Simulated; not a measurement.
An input:

```yaml
crystal:
  lattice:
    - [-2.7454239173, 2.7451470496, 1.1667440969]
    - [2.7451470496, -2.7454239173, 1.1667440969]
    - [1.5679156884, 1.5679156884, -1.1672511806]
  atoms:
    - { symbol: Mn, position: [0.9999867993, 1.32007e-05, 1.0], spin: 0.519 }
    - { symbol: Mn, position: [0.7500132007, 0.2499867993, 0.5], spin: 0.519 }
hamiltonian:
  xc: pbe
  pseudopotentials:
    kind: paw
    paw:
      Mn: "pseudopotentials/Mn.paw"
basis:
  ecutwfc: 420
  fft_grid_basis: typed
kpoints:
  mp_grid: { grid: [17, 17, 15], shift: [0, 0, 0] }
magnetization:
  spin_polarized: true
scf:
  occupations: { method: fermi_dirac, width: 0.05 }
  lower_state_search: "off"
output:
  stress: true
```

Terminal output

```
Engine: dft, x86_64-unknown-linux-gnu
Pseudopotentials: kind: paw
Pseudopotential: Mn, paw, valence charge 15, recommended cutoff 420 eV (normal) 
Functional definition: PBE
  parameter kappa = 0.804
  parameter beta = 0.06672455060314922
  exchange = pbe_x(kappa = kappa, mu = beta*pi^2/3)
  correlation = pbe_c(beta = beta)
Crystal: 2 atoms, lattice volume = 20.087 Å³
Basis set: ecut = 420 eV, 381 PW (Γ)
Bands: 20, of which v1, the nominal top of the filled ones, is band 15 counted from 1 (14 counted from 0)
Symmetry: 4 space group operations
Space group: C2/c (ITA 15), of the structure as read, at distance tolerance 2.7e-5 Å
Magnetic group: BNS 15.85 (UNI 92), of the structure as read, at distance tolerance 2.7e-5 Å
k-points: 1152 of 4335
Non-local potential: Mn, projectors of the file, l = 0: 3, l = 1: 2, l = 2: 3, l = 3: 1
PAW form: soft (Blöchl's): semilocal exchange-correlation on the pseudo side does not see the compensation charge
PAW one-centre angular grid: Mn, 590 points (default); XC on 64 Gauss nodes
Initial density: superposition of atomic densities (chi_scale 0.1, normalization cell)
Starting moments: Σ|m| = 1.038 μB on 2 of 2 sites
Initial wavefunctions: pseudopotential atomic-orbital guess
Functional: x = pbe(κ = 0.804, μ = 0.2195149727645171), c = pbe(β = 0.06672455060314922)
SCF iter   1: F=—  HF=-7797.880583 eV  |F-HF|=—  |Δ(HF+E_count)|=         —  Δρ=7.93e-2 (↑7.93e-2 ↓5.43e-2)  dr2=2.29e0  dr2_m=5.03e-2  M=0.719 μB ∫|m|=0.719 μB  β_m=0.30  ethr=3.10e-3  ⟨swp⟩=3.2  Hψ=166757  notcnv=0
SCF iter   2: F=—  HF=-7797.360699 eV  |F-HF|=—  |Δ(HF+E_count)|=   5.20e-1  Δρ=3.86e-2 (↑3.86e-2 ↓2.45e-2)  dr2=4.92e-1  dr2_m=2.49e-2  M=0.707 μB ∫|m|=0.710 μB  β_m=0.30  ethr=3.10e-3  ⟨swp⟩=3.4  Hψ=95170  notcnv=0  defer=78
SCF iter   3: F=—  HF=-7797.219265 eV  |F-HF|=—  |Δ(HF+E_count)|=   1.41e-1  Δρ=1.32e-2 (↑9.98e-3 ↓1.32e-2)  dr2=1.72e-2  dr2_m=1.20e-2  M=0.701 μB ∫|m|=0.706 μB  β_m=0.30  ethr=1.64e-3  ⟨swp⟩=2.1  Hψ=72235  notcnv=0  defer=78
SCF iter   4: F=—  HF=-7797.223768 eV  |F-HF|=—  |Δ(HF+E_count)|=   4.50e-3  Δρ=7.77e-3 (↑6.53e-3 ↓7.77e-3)  dr2=4.08e-4  dr2_m=9.19e-3  M=0.677 μB ∫|m|=0.683 μB  β_m=0.30  ethr=5.72e-5  ⟨swp⟩=3.0  Hψ=112936  notcnv=0  defer=76
SCF iter   5: F=—  HF=-7797.227819 eV  |F-HF|=—  |Δ(HF+E_count)|=   4.05e-3  Δρ=7.04e-3 (↑5.28e-3 ↓7.04e-3)  dr2=6.28e-4  dr2_m=6.87e-3  M=0.656 μB ∫|m|=0.664 μB  β_m=0.30  ethr=1.36e-6  ⟨swp⟩=2.0  Hψ=87458  notcnv=0  defer=76
SCF iter   6: F=—  HF=-7797.230003 eV  |F-HF|=—  |Δ(HF+E_count)|=   2.18e-3  Δρ=5.87e-3 (↑4.95e-3 ↓5.87e-3)  dr2=1.57e-4  dr2_m=5.37e-3  M=0.637 μB ∫|m|=0.646 μB  β_m=0.30  ethr=1.36e-6  ⟨swp⟩=2.0  Hψ=70994  notcnv=0  defer=76
SCF iter   7: F=—  HF=-7797.230919 eV  |F-HF|=—  |Δ(HF+E_count)|=   9.16e-4  Δρ=4.83e-3 (↑4.82e-3 ↓4.83e-3)  dr2=1.19e-6  dr2_m=4.29e-3  M=0.619 μB ∫|m|=0.629 μB  β_m=0.30  ethr=5.24e-7  ⟨swp⟩=2.0  Hψ=79802  notcnv=0  defer=76
SCF iter   8: F=—  HF=-7797.231476 eV  |F-HF|=—  |Δ(HF+E_count)|=   5.57e-4  Δρ=4.49e-3 (↑4.49e-3 ↓4.25e-3)  dr2=1.04e-5  dr2_m=3.52e-3  M=0.603 μB ∫|m|=0.613 μB  β_m=0.30  ethr=3.98e-9  ⟨swp⟩=2.6  Hψ=85828  notcnv=0  defer=76
SCF iter   9: F=—  HF=-7797.231915 eV  |F-HF|=—  |Δ(HF+E_count)|=   4.38e-4  Δρ=4.10e-3 (↑4.10e-3 ↓3.90e-3)  dr2=6.66e-6  dr2_m=2.94e-3  M=0.588 μB ∫|m|=0.598 μB  β_m=0.30  ethr=3.98e-9  ⟨swp⟩=2.5  Hψ=84677  notcnv=0  defer=76
SCF iter  10: F=—  HF=-7797.232254 eV  |F-HF|=—  |Δ(HF+E_count)|=   3.40e-4  Δρ=3.71e-3 (↑3.71e-3 ↓3.66e-3)  dr2=3.94e-7  dr2_m=2.50e-3  M=0.573 μB ∫|m|=0.584 μB  β_m=0.30  ethr=3.98e-9  ⟨swp⟩=2.5  Hψ=85711  notcnv=0  defer=76
SCF iter  11: F=—  HF=-7797.232519 eV  |F-HF|=—  |Δ(HF+E_count)|=   2.65e-4  Δρ=3.44e-3 (↑3.44e-3 ↓3.44e-3)  dr2=1.19e-7  dr2_m=2.17e-3  M=0.560 μB ∫|m|=0.571 μB  β_m=0.30  ethr=3.33e-10  ⟨swp⟩=5.1  Hψ=192812  notcnv=0
Mixer restart at iter 11: flushing history
spin-set hold released at iteration 11 (site moments contracting): the magnetisation degrees of freedom join the quasi-Newton model from the next iteration; the mixer history was flushed
SCF iter  12: F=—  HF=-7797.232743 eV  |F-HF|=—  |Δ(HF+E_count)|=   2.24e-4  Δρ=3.23e-3 (↑3.23e-3 ↓3.22e-3)  dr2=3.57e-7  dr2_m=1.92e-3  M=0.547 μB ∫|m|=0.558 μB  β_m=0.14  ethr=3.33e-10  ⟨swp⟩=5.1  Hψ=189557  notcnv=0
SCF iter  13: F=—  HF=-7797.233390 eV  |F-HF|=—  |Δ(HF+E_count)|=   6.47e-4  Δρ=2.68e-3 (↑2.67e-3 ↓2.68e-3)  dr2=3.14e-7  dr2_m=1.32e-3  M=0.502 μB ∫|m|=0.513 μB  β_m=0.19  ethr=3.98e-10  ⟨swp⟩=4.0  Hψ=125911  notcnv=0  defer=76
SCF iter  14: F=—  HF=-7797.234044 eV  |F-HF|=—  |Δ(HF+E_count)|=   6.54e-4  Δρ=1.87e-3 (↑1.87e-3 ↓1.52e-3)  dr2=4.04e-5  dr2_m=5.08e-4  M=0.427 μB ∫|m|=0.439 μB  β_m=0.62  ethr=3.98e-10  ⟨swp⟩=3.9  Hψ=130240  notcnv=0  defer=76
```

The calculation hadn't finished when its time ran out.

Cost: the PBE equation of state behind this (2 atoms in its input) was stopped at its time limit after 2.6 min of wall time on one thread of Intel Xeon Platinum 8259CL (Skylake/Cascade Lake). Launch command: `dft run input.yaml --threads 1 --pin off --max-ram 3584MiB --backend cpu --events-out ev --progress --plain --runs-dir out`. The host was shared with other jobs. The program was a development build.
